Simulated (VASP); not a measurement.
Set up this calculation in VASP 6.6.1, as the native input.

```
Task                   : relaxation of cell and atoms
Functional             : PBE
Potentials or basis    : VASP PAW PBE potentials, release 64 (Ni, O)
Cutoff                 : 520 eV
k mesh                 : 15 × 15 × 15
Occupations            : gaussian, width 0.02 eV
Spin                   : no spin polarisation
Further INCAR settings : ALGO = Fast; EDIFF = 1e-07; IBRION = 2; EDIFFG = -0.002; NSW = 80; ISIF = 3
```

The structure of NiO lies in POSCAR:

```
NiO
1.0
    1.4381403700      0.8303107300      2.3308059600
   -1.4381403700      0.8303107300      2.3308059600
    0.0000000000     -1.6606214600      2.3308059600
Ni O
1 1
Direct
    1.0000000000      0.0000000000      0.0000000000
    0.5000000000      0.5000000000      0.5000000000
```

The cell was built by a generator and needn't be a form met in nature.

The input as run:

INCAR

```
  PREC = Accurate
  ENCUT = 520
  EDIFF = 1E-7
  ISMEAR = 0
  SIGMA = 0.02
  LREAL = F
  LASPH = T
  NELM = 100
  ALGO = Fast
  ISIF = 3
  LWAVE = F
  LCHARG = F
  GGA = PE
  IBRION = 2
  NSW = 80
  EDIFFG = -0.002
```

KPOINTS

```
Automatic mesh
0
Gamma
  15 15 15
```

Potentials or basis: VASP PAW PBE potentials, release 64 (Ni, O).

Launch:

```sh
$ cat potpaw_PBE.64/Ni/POTCAR potpaw_PBE.64/O/POTCAR > POTCAR
$ mpirun -np 1 vasp_std > vasp.out
```

It gave:

```json
{
 "Relaxed volume": "9.00 Å³/atom",
 "Relaxed cell": "a = 2.941 Å, b = 2.941 Å, c = 2.941 Å, α = 60.02°, β = 60.02°, γ = 60.02°",
 "Space group after relaxing (to 0.05 Å)": "Fm-3m (No. 225)",
 "Energy gained by relaxing": "35.5 meV/atom",
 "Ionic steps": "9",
 "Pressure after relaxing": "0.0 GPa",
 "Band gap on the k mesh": "none (metal or under the smearing width)"
}
```

Caveat: the run has no spin polarisation; semilocal functionals often make such compounds metallic where correlation or magnetic order opens a gap, which also shifts bond lengths.

It took 4.7 min on 1 thread of Intel(R) Xeon(R) Platinum 8259CL CPU @ 2.50GHz (Skylake/Cascade Lake), on a shared host, peak memory 0.22 GiB.
